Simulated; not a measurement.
input.yaml

```yaml
crystal:
  lattice:
    - [-3.1066287469, 3.1092398375, 1.6796720522]
    - [3.1092398375, -3.1066287469, 1.6796720522]
    - [3.1061692005, 3.1061692005, -1.6748857806]
  atoms:
    - { symbol: Sn, position: [7.0563e-06, 0.9999929437, 0.0] }
    - { symbol: Sn, position: [0.7499929437, 0.2500070563, 0.5] }
hamiltonian:
  xc: blyp
  pseudopotentials:
    kind: paw
    paw:
      Sn: "pseudopotentials/Sn.paw"
basis:
  ecutwfc: 420
  fft_grid_basis: typed
kpoints:
  mp_grid: { grid: [18, 18, 12], shift: [0, 0, 0] }
magnetization:
  spin_polarized: false
scf:
  occupations: { method: fermi_dirac, width: 0.1 }
output:
  stress: true
```

and its output:

```
Engine: dft, aarch64-unknown-linux-gnu
Pseudopotentials: kind: paw
Pseudopotential: Sn, paw, valence charge 14, recommended cutoff 420 eV (normal) 
Functional definition: BLYP
  parameter beta = 0.0042
  parameter a = 0.04918
  parameter b = 0.132
  parameter c = 0.2533
  parameter d = 0.349
  exchange = b88_x(beta = beta)
  correlation = lyp_c(a = a, b = b, c = c, d = d)
Crystal: 2 atoms, lattice volume = 64.888 Å³
Basis set: ecut = 420 eV, 1277 PW (Γ), exchange–correlation on 64×64×64 points (8 copies of the dense FFT grid, shifted against one another)
Bands: 18, of which v1, the nominal top of the filled ones, is band 14 counted from 1 (13 counted from 0)
Symmetry: 4 space group operations
Space group: C2/c (ITA 15), of the structure as read, at distance tolerance 4.0e-5 Å
k-points: 1037 of 3888
Non-local potential: Sn, projectors of the file, l = 0: 2, l = 1: 2, l = 2: 2, l = 3: 2
PAW form: soft (Blöchl's): semilocal exchange-correlation on the pseudo side does not see the compensation charge
PAW frozen core: Sn, regenerated for the run's functional, and the local potential with it (the file was generated under x = pbe(κ = 0.804, μ = 0.2195149727645171), c = pbe(β = 0.06672455060314922))
PAW one-centre angular grid: Sn, 590 points (default); XC on 64 Gauss nodes
Initial density: superposition of atomic densities (neutral atoms: chi_scale 0, normalization atom), corrected by the library's trained network
Initial wavefunctions: pseudopotential atomic-orbital guess
Functional: x = b88, c = lyp
SCF iter   1: F=—  HF=-12080.929514 eV  |F-HF|=—  |Δ(HF+E_count)|=         —  Δρ=5.84e-3  dr2=2.15e-2  ethr=1.77e-3  ⟨swp⟩=5.7  Hψ=93739  notcnv=0
SCF iter   2: F=—  HF=-12080.925834 eV  |F-HF|=—  |Δ(HF+E_count)|=   3.68e-3  Δρ=3.85e-3  dr2=1.06e-2  ethr=7.67e-5  ⟨swp⟩=1.3  Hψ=27528  notcnv=0
SCF iter   3: F=—  HF=-12080.924526 eV  |F-HF|=—  |Δ(HF+E_count)|=   1.31e-3  Δρ=1.21e-3  dr2=8.37e-4  ethr=3.79e-5  ⟨swp⟩=2.1  Hψ=33342  notcnv=0
SCF iter   4: F=—  HF=-12080.924359 eV  |F-HF|=—  |Δ(HF+E_count)|=   1.68e-4  Δρ=2.92e-4  dr2=9.71e-5  ethr=2.99e-6  ⟨swp⟩=2.0  Hψ=33194  notcnv=0
SCF iter   5: F=—  HF=-12080.924398 eV  |F-HF|=—  |Δ(HF+E_count)|=   3.97e-5  Δρ=2.26e-4  dr2=2.15e-5  ethr=3.47e-7  ⟨swp⟩=2.9  Hψ=34956  notcnv=0
SCF iter   6: F=—  HF=-12080.924387 eV  |F-HF|=—  |Δ(HF+E_count)|=   1.09e-5  Δρ=2.83e-5  dr2=5.90e-7  ethr=7.67e-8  ⟨swp⟩=2.0  Hψ=33246  notcnv=0
SCF iter   7: F=-12080.924388 eV  HF=-12080.924388 eV  |F-HF|=5.49e-9  |Δ(HF+E_count)|=   6.43e-7  Δρ=4.51e-6  dr2=1.10e-8  ethr=3.57e-10  ⟨swp⟩=5.2  Hψ=71281  notcnv=0
SCF 1 converged in 7 iterations: F = -12080.924388 eV  dr2 = 1.10e-8
SCF converged after 7 iterations
Free energy (F): -12080.924388 eV
Harris-Foulkes:  -12080.924388 eV  (|F-HF|=5.49e-9)
Internal energy: -12080.882580 eV  (E = F + TS)
E sigma→0 (E₀):  -12080.903484 eV
Entropy (-TS):   -0.041808 eV (-20.904 meV/atom)
Fermi energy:    8.690304 eV
--- Per-component energies (eV) ---
  E_band       = -216.043170
  E_kinetic    = 371.871773
  E_local      = -1946.472907  (includes V_loc(G=0)·N_el)
  E_nonlocal   = -66.515689
  E_hartree    = 1156.195049
  E_xc         = -759.446756
  E_vxc        = -187.279812  (∫ρ·V_xc dr)
  E_paw        = -8307.003359  (= ΣΔE_a)
  E_vpaw       = -700.039566  (= ΣTr[D̂ρ^β])
  E_aug_tail   = -0.000001  (compensation charges beyond the density's cutoff)
  E_ewald      = -2529.258137
  E_core_change = -0.252554  (= ΣΔE_core)
  E_smearing   = -0.041808  (= −TS)
  E_closure    = 0.000000  (closes the sum)
  Σ components = -12080.924388   (vs F -12080.924388, Δ=0.00e0)
--- Stress (GPa, compression-positive) ---
       -1.249585       0.000751      -0.014505
        0.000751      -1.249585      -0.014505
       -0.014505      -0.014505      -1.114974
  P = ⅓ Tr σ = -1.2047 GPa (-12.047 kbar)
```

Cost: the BLYP equation of state behind this (2 atoms in its input) took 27 s (wall time) on 4 threads (processor not recorded). The program was a development build.
